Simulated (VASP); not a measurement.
# CuI: GW0, energies updated in G on PBE

CuI, F-43m (no. 216), 2 atoms in the cell. PBE, GW; PAW potentials I_GW, Cu_GW (PBE set).

GW scheme: evGW0; Iterations: 3; Orbital cutoff (eV): 500; Response cutoff (eV): 200; Empty bands, in units of the plane waves under the response cutoff: 0.15; Frequency points: 96.

## Input

INCAR.step1:
```
SYSTEM = CuI
ALGO = Normal ; EDIFF = 1E-8
ENCUT = 500 ; GGA = PE
ISMEAR = 0 ; LASPH = .TRUE.
LCHARG = .FALSE. ; LREAL = .FALSE.
LWAVE = .TRUE. ; NELM = 150
PREC = Accurate ; SIGMA = 0.05
```

INCAR.step2, as INCAR.step1 but for:
```
- ALGO = Normal
- NELM = 150
+ ALGO = Exact
+ ISTART = 1
+ LOPTICS = .TRUE.
+ NBANDS = 60
+ NELM = 1
```

INCAR.step3:
```
SYSTEM = CuI
ALGO = EVGW0 ; ENCUT = 500
ENCUTGW = 200 ; GGA = PE
ISMEAR = 0 ; ISTART = 1
LASPH = .TRUE. ; LCHARG = .FALSE.
LREAL = .FALSE. ; LWAVE = .FALSE.
NBANDS = 60 ; NBANDSGW = 11
NELMGW = 3 ; NOMEGA = 96
OMEGAMAX = 20 ; PREC = Accurate
PRECFOCK = Fast ; SIGMA = 0.05
```

KPOINTS:
```
Automatic mesh
0
Gamma
  4 4 4
  0 0 0
```

POSCAR:
```
CuI
1.0
    0.0000000000      3.0315000000      3.0315000000
    3.0315000000      0.0000000000      3.0315000000
    3.0315000000      3.0315000000      0.0000000000
I Cu
1 1
Direct
    0.0000000000      0.0000000000      0.0000000000
    0.7500000000      0.7500000000      0.7500000000
```

Commands (each step's output is kept before the next begins):
```
cat potpaw_PBE.64/I_GW/POTCAR potpaw_PBE.64/Cu_GW/POTCAR > POTCAR
cp INCAR.step1 INCAR
mpirun -np 4 vasp_std > vasp.out
cp INCAR.step2 INCAR
mpirun -np 4 vasp_std > vasp.out
cp INCAR.step3 INCAR
mpirun -np 4 vasp_std > vasp.out
```

## Result

- Quasiparticle gap on the mesh (eV): 2.34
- Gap of the starting point on the mesh (eV): 1.11
- Quasiparticle gap at the zone centre (eV): 2.34
- Starting gap at the zone centre (eV): 1.11
- Correction of the gap between the band edges on the mesh (eV): 1.23
- Shift of the valence top (eV): -0.51
- Shift of the conduction bottom (eV): 0.72
- Z of the valence top at the zone centre: 0.70

Levels near the gap:

| k point | band | start (eV) | quasiparticle (eV) |
|---|---|---|---|
| 0 0 0 | 6 | 2.12 | 1.49 |
| 0 0 0 | 7 | 3.98 | 3.46 |
| 0 0 0 | 8 | 3.98 | 3.46 |
| 0 0 0 | 9 | 3.98 | 3.46 |
| 0 0 0 | 10 | 5.09 | 5.80 |
| 0 0 0 | 11 | 8.86 | 9.44 |
| 0 0 0 | 12 | 8.86 | 9.44 |

Gap by iteration:

| iteration | gap (eV) |
|---|---|
| 1 | 2.10 |
| 2 | 2.30 |
| 3 | 2.34 |

Limits: spin-orbit coupling is left out, which can change the gap by several tenths of an eV or more with I; the sum over empty states is short: their number is 0.15 times that of the plane waves under the response cutoff; the gap still moves in the last iteration.

VASP 6.6.1 took 94 s on 4 cores (AMD EPYC 9R45 (Zen 5)), a shared host.
